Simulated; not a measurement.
**Dielectric response of LiF (110) films**

Aim: the electronic and static ε of rocksalt LiF (110) from films of several thicknesses in a field.

Main program and level: unnamed code; plane-wave DFT, PBE, built-in PAW, in the first sound run; inputs show where later runs differ.

This is a report of a sequence of runs, with most program output left out.

**1. The structure**

The cell holds 10 atoms: 5 Li and 5 F. Cell: a = 2.850 Å, b = 4.030 Å, c = 23.699 Å, α = 90.0°, β = 90.0°, γ = 90.0°. It derives from LiF (rocksalt LiF). Vacuum lies along c.

**2. Relaxation, 10 atoms, units 5**

The structure is relaxed first, because levels and dipoles at a surface follow the positions of the outer atoms.

Contents of input.yaml:

```yaml
crystal:
  lattice:
    - [2.84964033, 0.0, 0.0]
    - [0.0, 4.03, 0.0]
    - [0.0, 0.0, 23.6992806564]
  atoms:
    - { symbol: Li, position: [0.5, 0.5, 0.3797583619] }
    - { symbol: F, position: [0.5, 0.0, 0.3797583619] }
    - { symbol: Li, position: [0.0, 0.0, 0.4398791809] }
    - { symbol: F, position: [0.0, 0.5, 0.4398791809] }
    - { symbol: Li, position: [0.5, 0.5, 0.5] }
    - { symbol: F, position: [0.5, 0.0, 0.5] }
    - { symbol: Li, position: [0.0, 0.0, 0.5601208191] }
    - { symbol: F, position: [0.0, 0.5, 0.5601208191] }
    - { symbol: Li, position: [0.5, 0.5, 0.6202416381] }
    - { symbol: F, position: [0.5, 0.0, 0.6202416381] }
kpoints:
  mp_grid: { grid: [10, 6, 1] }
hamiltonian:
  xc: pbe
scf:
  occupations: { method: fixed }
  convergence: { dr2_threshold: 1.0e-09 }
efield:
  axis: 3
  dipole_correction: true
  ramp_position: 0.97
  ramp_width: 0.06
relax:
  f_tol: 0.003
  max_steps: 100
output:
  write_potential: true
  write_density: true
  volumetric_format: npy
```

On the command line:

```console
> dft run input.yaml --threads 8 --pin off --max-ram 12288MiB --backend cpu --events-out ev --progress --plain --runs-dir out
```

The job ended after 17 s (8 threads of Arm Neoverse N1, shared host; peak memory 0.77 GiB).

Step by step:

```
step  energy less that of the first step (eV)  largest force component (eV/Å)
   1                                   0.0000                          0.6552
   2                                  -0.0751                          0.3351
   3                                  -0.1351                          0.1181
   4                                  -0.1402                          0.0041
   5                                  -0.1402                          0.0006
```

The run keeps the 4 symmetry operations that it works with, so distortions that break them were not tested.

The atoms that moved most (Å):

```
atom     dx     dy      dz  length
 Li1  0.000  0.000   0.131   0.131
 Li9  0.000  0.000  -0.131   0.131
 Li7  0.000  0.000   0.105   0.105
 Li3  0.000  0.000  -0.105   0.105
  F4  0.000  0.000  -0.045   0.045
  F8  0.000  0.000   0.045   0.045
```

Numbers from this step:

```
gap on the k-mesh             : 6.053 eV
dipole along the normal       : 1.94e-7 e·Å
ionisation energy, upper face : 7.143 eV
electron affinity, upper face : 1.090 eV
```

Running mean over 1.425 Å of the planar mean; the ramp of the sawtooth is left out. The electron's electrostatic potential energy less the highest filled level by z:

```
z (Å)  electron's electrostatic potential energy less the highest filled level (eV)
    3                                                                          7.14
    4                                                                          7.14
    5                                                                          7.14
    6                                                                          7.14
    7                                                                          7.10
    8                                                                          5.68
    9                                                                         0.301
   10                                                                        -0.681
   11                                                                         0.407
   12                                                                         0.214
   13                                                                         0.171
   14                                                                        -0.807
   15                                                                          1.35
   16                                                                          6.70
   17                                                                          7.13
   18                                                                          7.14
   19                                                                          7.14
   20                                                                          7.14
```

The relaxation took 5 steps and lowered the energy by 0.14 eV; the largest force on the free atoms ends at 6.2e-4 eV/Å.

The gap is 6.05 eV, with the valence edge 7.14 eV and the conduction edge 1.09 eV under the upper vacuum level.

**3. Single point on the relaxed film, 10 atoms, units 5**

The film was relaxed beforehand; a single point on the relaxed positions gives its levels and potential.

input.yaml, the sections that differ from step 2:

```yaml
crystal:
  lattice:
    - [2.84964033, 0.0, 0.0]
    - [0.0, 4.03, 0.0]
    - [0.0, 0.0, 23.6992806564]
  atoms:
    - { symbol: Li, position: [0.5, 0.5, 0.3852992913] }
    - { symbol: F, position: [0.5, 0.0, 0.3797772186] }
    - { symbol: Li, position: [0.0, 0.0, 0.4354315921] }
    - { symbol: F, position: [0.0, 0.5, 0.4379992862] }
    - { symbol: Li, position: [0.5, 0.5, 0.5] }
    - { symbol: F, position: [0.5, 0.0, 0.499999996] }
    - { symbol: Li, position: [0.0, 0.0, 0.5645684098] }
    - { symbol: F, position: [0.0, 0.5, 0.5620007112] }
    - { symbol: Li, position: [0.5, 0.5, 0.6147007103] }
    - { symbol: F, position: [0.5, 0.0, 0.6202227844] }
output:
  eigenvalues: true
  write_potential: true
  write_density: true
  volumetric_format: npy
# kpoints, hamiltonian, scf, efield: as in step 2
# relax: removed
```

Wall time 5.8 s (8 threads); peak memory 0.8 GiB; 42 s of CPU time.

Numbers from this step:

* gap on the k-mesh: 6.051 eV
* dipole along the normal: 2.09e-7 e·Å
* ionisation energy, upper face: 7.144 eV
* electron affinity, upper face: 1.092 eV

Running mean over 1.425 Å of the planar mean; the ramp of the sawtooth is left out. The electron's electrostatic potential energy less the highest filled level by z:

```
z (Å)  electron's electrostatic potential energy less the highest filled level (eV)
  3.0                                                                          7.14
  3.5                                                                          7.14
  4.0                                                                          7.14
  4.5                                                                          7.14
  5.0                                                                          7.14
  5.5                                                                          7.14
  6.0                                                                          7.14
  6.5                                                                          7.13
  7.0                                                                          7.10
  7.5                                                                          6.92
  8.0                                                                          5.68
  8.5                                                                          2.50
  9.0                                                                         0.301
  9.5                                                                        -0.659
 10.0                                                                        -0.681
 10.5                                                                       -0.0506
 11.0                                                                         0.407
 11.5                                                                         0.327
 12.0                                                                         0.215
 12.5                                                                         0.440
 13.0                                                                         0.172
 13.5                                                                        -0.437
 14.0                                                                        -0.807
 14.5                                                                        -0.142
 15.0                                                                          1.35
 15.5                                                                          4.51
 16.0                                                                          6.70
 16.5                                                                          7.06
 17.0                                                                          7.13
 17.5                                                                          7.14
 18.0                                                                          7.14
 18.5                                                                          7.14
 19.0                                                                          7.14
 19.5                                                                          7.14
 20.0                                                                          7.14
 20.5                                                                          7.14
```

The gap is 6.05 eV, with the valence edge 7.14 eV and the conduction edge 1.09 eV under the upper vacuum level.

**4. Single point, 10 atoms, units 5, field 0.1 V/Å**

A sawtooth potential applies the field, turning back in the middle of the vacuum. With the dipole correction the typed value is the field outside the slab. The induced dipole is small, so the SCF threshold is tight.

Changes to input.yaml since step 3:

```diff
@@ -22,3 +22,3 @@
   occupations: { method: fixed }
-  convergence: { dr2_threshold: 1.0e-09 }
+  convergence: { dr2_threshold: 1.0e-10 }
 efield:
@@ -28,4 +28,4 @@
   ramp_width: 0.06
+  amplitude: 0.1
 output:
-  eigenvalues: true
   write_potential: true
```

The job ended after 6.7 s (8 threads; peak memory 0.78 GiB; 50 s of CPU time).

Numbers from this step:

```
gap on the k-mesh       : 5.653 eV
dipole along the normal : 0.02600 e·Å
```

The dipole is 0.0260 e·Å, and the gap on the mesh 5.653 eV.

**5. Atoms held, 10 atoms, units 5, field -0.1 V/Å**

Changes to input.yaml since step 4:

```diff
@@ -28,3 +28,3 @@
   ramp_width: 0.06
-  amplitude: 0.1
+  amplitude: -0.1
 output:
```

Wall time 6.7 s (8 threads); peak memory 0.78 GiB; 50 s of CPU time.

The dipole is -0.0260 e·Å, and the gap on the mesh 5.653 eV.

**6. Response with the atoms held, 10 atoms, units 5**

This step: plane-wave DFT, PBE, built-in PAW; response to a field along the normal, atoms held.

The two fields give this film's response with the atoms held: the electronic part.

This step gave:

| Quantity | Value |
| --- | --- |
| equivalent conductor thickness p/(ε₀AE) | 4.097 Å |
| distance between the outer atoms | 5.698 Å |
| thickness | 7.124 Å |

Local field over the applied field, running mean. From the potentials at -0.1 and 0.1 V/Å; running mean over 1.425 Å, taken twice. Local field over applied field against z:

```
z (Å)  local field over applied field
 4.15                           1.000
 4.59                           1.000
 5.04                           0.999
 5.33                           0.999
 5.78                           0.996
 6.22                           0.989
 6.67                           0.972
 7.11                           0.931
 7.41                           0.885
 7.85                           0.786
 8.29                           0.663
 8.74                           0.550
 9.18                           0.478
 9.63                           0.453
 9.92                           0.456
10.37                           0.472
10.81                           0.486
11.26                           0.489
11.70                           0.488
12.00                           0.488
12.44                           0.489
12.89                           0.486
13.33                           0.472
13.78                           0.456
14.07                           0.453
14.52                           0.478
14.96                           0.550
15.40                           0.663
15.85                           0.786
16.29                           0.885
16.59                           0.931
17.03                           0.972
17.48                           0.989
17.92                           0.996
18.37                           0.999
18.66                           0.999
19.11                           1.000
19.55                           1.000
```

The induced electron density oscillates, so the rows of the table below give means over windows of 0.5 Å about each position, cut where the curve ends. Its maxima inside the range that stand out by 2 % of the span (Å: e/Å³ per V/Å): 8.29: 0.00266, 9.04: 0.0012, 9.92: -3.1e-4, 10.52: 1.1e-4, 11.26: 5.0e-4, 12.00: 3.7e-4, 12.89: 2.3e-4, 13.48: 7.9e-4, 14.07: 6.3e-4, 14.81: -6.1e-4. Its minima: 8.89: 6.1e-4, 9.63: -6.3e-4, 10.22: -7.9e-4, 10.81: -2.3e-4, 11.70: -3.7e-4, 12.44: -5.0e-4, 13.18: -1.1e-4, 13.78: 3.1e-4, 14.66: -0.0012, 15.40: -0.00266.

Electrons, planar mean, per unit field. Induced electron density against z; means over each step:

z (Å), induced electron density (e/Å³ per V/Å) and a bar from the least value:
```
      4.5    0.00000 ################
      5.0    0.00000 ################
      5.5    0.00001 ################
      6.0    0.00004 ################
      6.5    0.00013 #################
      7.0    0.00037 ###################
      7.5    0.00099 #######################
      8.0    0.00208 ##############################
      8.5    0.00203 ##############################
      9.0    0.00087 ######################
      9.5   -0.00028 ##############
     10.0   -0.00050 #############
     10.5   -0.00018 ###############
     11.0    0.00002 ################
     11.5    0.00013 #################
     12.0    0.00004 ################
     12.5   -0.00025 ##############
     13.0    0.00008 #################
     13.5    0.00051 ####################
     14.0    0.00047 ###################
     14.5   -0.00060 ############
     15.0   -0.00131 #######
     15.5   -0.00242 
     16.0   -0.00139 #######
     16.5   -0.00056 ############
     17.0   -0.00019 ###############
     17.5   -0.00006 ################
     18.0   -0.00002 ################
     18.5   -0.00001 ################
     19.0    0.00000 ################
     19.5    0.00000 ################
```

By hand: between -0.1 and 0.1 V/Å the dipole changes by 0.05200 e·Å, a slope of 0.2600 e·Å²/V. A perfect conductor of thickness t has p = ε₀AEt, so t = 180.95 × 0.2600 / 11.484 = 4.10 Å (e/ε₀ = 180.95 V·Å, A in Å²).

The induced dipole is that of a conductor 4.10 Å thick.

**7. Field on, atoms free, 10 atoms, field 0.05 V/Å**

This step: plane-wave DFT, PBE, built-in PAW.

Now the atoms may follow the field. A weak field makes forces of meV/Å to tens of meV/Å, so the force tolerance is set well below the usual one.

Changes to input.yaml since step 5:

```diff
@@ -28,3 +28,6 @@
   ramp_width: 0.06
-  amplitude: -0.1
+  amplitude: 0.05
+relax:
+  f_tol: 0.0006
+  max_steps: 70
 output:
```

Run time: 14 s. Hardware: 8 threads; peak memory 0.75 GiB.

Hardly anything moved in the relaxation; the energy changed by under 0.2 meV an atom.

Numbers from this step:

* gap on the k-mesh: 5.997 eV
* dipole along the normal: 0.02291 e·Å

The relaxation took 4 steps and lowered the energy by 2.5e-4 eV; the largest force on the free atoms ends at 5.0e-4 eV/Å.

The dipole is 0.0229 e·Å, and the gap on the mesh 5.997 eV.

**8. Relaxing in the field, 10 atoms, field -0.05 V/Å**

The opposite sign, again from the field-free geometry; the difference of the two cancels what relaxes without a field.

Changes to input.yaml since step 7:

```diff
@@ -28,3 +28,3 @@
   ramp_width: 0.06
-  amplitude: 0.05
+  amplitude: -0.05
 relax:
```

Run time: 14 s. Hardware: 8 threads; peak memory 0.76 GiB; 1.8 min of CPU time.

No atom moved by 0.005 Å in the relaxation.

The relaxation took 4 steps and lowered the energy by 2.5e-4 eV; the largest force on the free atoms ends at 5.0e-4 eV/Å.

The dipole is -0.0229 e·Å, and the gap on the mesh 5.997 eV.

**9. Response with the atoms relaxed, 10 atoms, units 5**

This step: plane-wave DFT, PBE, built-in PAW; response to a field along the normal, atoms relaxed.

The two relaxed runs give the static response.

This step gave:

| Quantity | Value |
| --- | --- |
| equivalent conductor thickness p/(ε₀AE) | 7.221 Å |
| distance between the outer atoms | 5.699 Å |

Local field over the applied field, running mean. From the potentials at -0.05 and 0.05 V/Å; running mean over 1.425 Å, taken twice. The local field over applied field by z:

```
z (Å)  local field over applied field
 4.15                           1.000
 4.59                           1.000
 5.04                           0.999
 5.48                           0.998
 5.78                           0.996
 6.22                           0.988
 6.67                           0.963
 7.11                           0.851
 7.55                           0.684
 8.00                           0.516
 8.29                           0.392
 8.74                           0.272
 9.18                           0.116
 9.63                          0.0170
10.07                          0.0218
10.52                          0.0697
10.81                           0.110
11.26                           0.118
11.70                           0.124
12.15                           0.123
12.59                           0.125
13.03                          0.0906
13.33                          0.0479
13.78                          0.0223
14.22                          0.0346
14.66                           0.168
15.11                           0.311
15.55                           0.454
15.85                           0.574
16.29                           0.738
16.74                           0.905
17.18                           0.975
17.63                           0.992
18.07                           0.997
18.37                           0.999
18.81                           1.000
19.26                           1.000
19.70                           1.000
```

The induced dipole is that of a conductor 7.22 Å thick.

[end of part 1 of 3]

[Logs are printed without paths, hosts, clocks, repeated set-up lines and the standing remarks that a program may print on its own settings, such as how far it seeks lower states.]

[Hosts, paths, dates, database ids (printed as entryN), source tags and the programs' standing remarks are cut or masked in the printed files.]

[Maps of the electrostatic potential energy from the program leave out the sawtooth potential of an applied field or a dipole correction, so their vacuum need not be flat; planar profiles and work functions include it.]
